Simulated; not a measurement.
**Structures of Ba3C: which is lowest?**

Plane-wave DFT with scalar-relativistic PAW potentials, cutoff 420 eV, Γ-centred meshes chosen by cell and gap, Gaussian smearing with energies taken to zero width. Every cell was relaxed (cell and atoms) in a run of its own, within the symmetry of its start. Functional: PBE.

Relaxed structures (starts from databases or built by putting these elements on another compound's sites):
A. Fm-3m, 4 atoms in the computed cell, a = 7.802 Å; sites (symmetry × multiplicity) Ba -43m × 8 + m-3m × 4, C m-3m × 4; start: built
B. I4/mmm, 4 atoms in the computed cell, a = 4.917 Å, c = 10.542 Å; sites (symmetry × multiplicity) Ba -4m2 × 4 + 4/mmm × 2, C 4/mmm × 2; start: built
C. Pm-3m, 4 atoms in the computed cell, a = 5.072 Å; sites (symmetry × multiplicity) Ba 4/mm.m × 3, C m-3m × 1; start: built

Task: Rank them by energy. Could pressure change the order?

Result:
| structure | group | E − E(lowest) (meV/atom) | V (Å³/atom) | gap on mesh (eV) |
| --- | --- | --- | --- | --- |
| C | Pm-3m | 0.0 | 32.62 | 0.00 |
| B | I4/mmm | 46 | 31.86 | 0.00 |
| A | Fm-3m | 156 | 29.68 | 0.00 |

C is lowest, 46 meV/atom under B. A is denser by 2.94 Å³/atom, so pressure favours it: ΔE/ΔV, with ΔE in eV and 1 eV/Å³ = 160.2 GPa, gives about 9 GPa for equal enthalpy if both cells were rigid, a rough figure since the two compress differently. Other structures may lie lower than all of these, and vibrations aren't counted.

Spin-orbit coupling is left out, which matters for the bands of heavy elements.

Time and hardware: 3 timed runs behind this (PBE cell relaxation; inputs of 4 atoms) took 17 s to 5 min of wall time each, on one thread of Arm Neoverse V1. Launch command: `dft run input.yaml --threads 1 --pin off --max-ram 2560MiB --backend cpu --events-out ev --progress --plain --runs-dir out`. The hosts were shared, so the times are rough. The program was a development build.
